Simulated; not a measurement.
Be₃Te₂Se: which arrangement of Te and Se?

Theory: DFT PBE, scalar-relativistic, plane waves, PAW. All cells share a 420 eV cutoff and Γ-centred k meshes spaced about 0.3 Å⁻¹ or finer (0.25 for metals, 2π included). No spin polarisation.

Temperature and zero-point effects are left out. Each row is a relaxed arrangement of Te and Se on shared sites of the zinc blende type. The column n gives the unlike atoms among the 12 nearest shared sites, averaged over those sites; energies count from the lowest row.

```
row      space group    source  atoms  n (of 12)  V (Å³/atom)  gap on mesh (eV)  ΔE (meV/atom)
  1   P3m1 (No. 156)  invented      6       4.00        20.93              1.88           13.1
  2  I-4m2 (No. 119)  invented      6       5.33        20.87              2.04              ?
  3    Imm2 (No. 44)  invented      6       6.67        20.85              1.95            0.0
```

The cell of row 2:

```yaml
crystal:
  lattice:
    - [-1.94913, 1.94913, 8.24200]
    - [1.94913, -1.94913, 8.24200]
    - [1.94913, 1.94913, -8.24200]
  atoms:
    - { symbol: Be, position: [0.75000, 0.25000, 0.50000] }
    - { symbol: Be, position: [0.07460, 0.57460, 0.50000] }
    - { symbol: Be, position: [0.42540, 0.92540, 0.50000] }
    - { symbol: Te, position: [0.66252, 0.66252, 0.00000] }
    - { symbol: Te, position: [0.33748, 0.33748, 0.00000] }
    - { symbol: Se, position: [0.00000, 0.00000, 0.00000] }
```

Task: Take rows 1 and 3 to fix a model with nearest pairs alone, and estimate the missing value.

Result: The slope is (0.0 − 13.1)/(6.67 − 4.00) = -4.91 meV/atom for each unlike neighbour. At n = 5.33 that gives 13.1 + (-4.91) × (5.33 − 4.00) = 6.6 meV/atom. The computed value is 7.5 meV/atom, so the model is off by -0.9. For this one row the model comes near; strain from unlike sizes and farther pairs are left out.

Spin–orbit coupling, which can matter for Te, is left out. Kohn–Sham gaps at this level usually fall short of measured ones. The missing spin–orbit coupling can work the other way here. Only small cells were tried; in real samples the shared sites are often disordered. Some types were kept out of the candidates beforehand, so the set may lack a known form.

Wall times, where recorded: PBE cell relaxation (10 runs, 6 to 12 atoms), 8.2 s to 2.1 min each on one thread; PBE phonon run, 26 min on 3 threads. They ran on Intel Xeon 6975P-C (Granite Rapids). Launch command of the longest: `dft run input.yaml --threads 3 --pin off --max-ram 7680MiB --backend cpu --events-out ev --progress --plain --runs-dir out`. The times give a sense of scale, and aren't a controlled comparison. The hosts were shared, so the times are rough. The program was a development build.
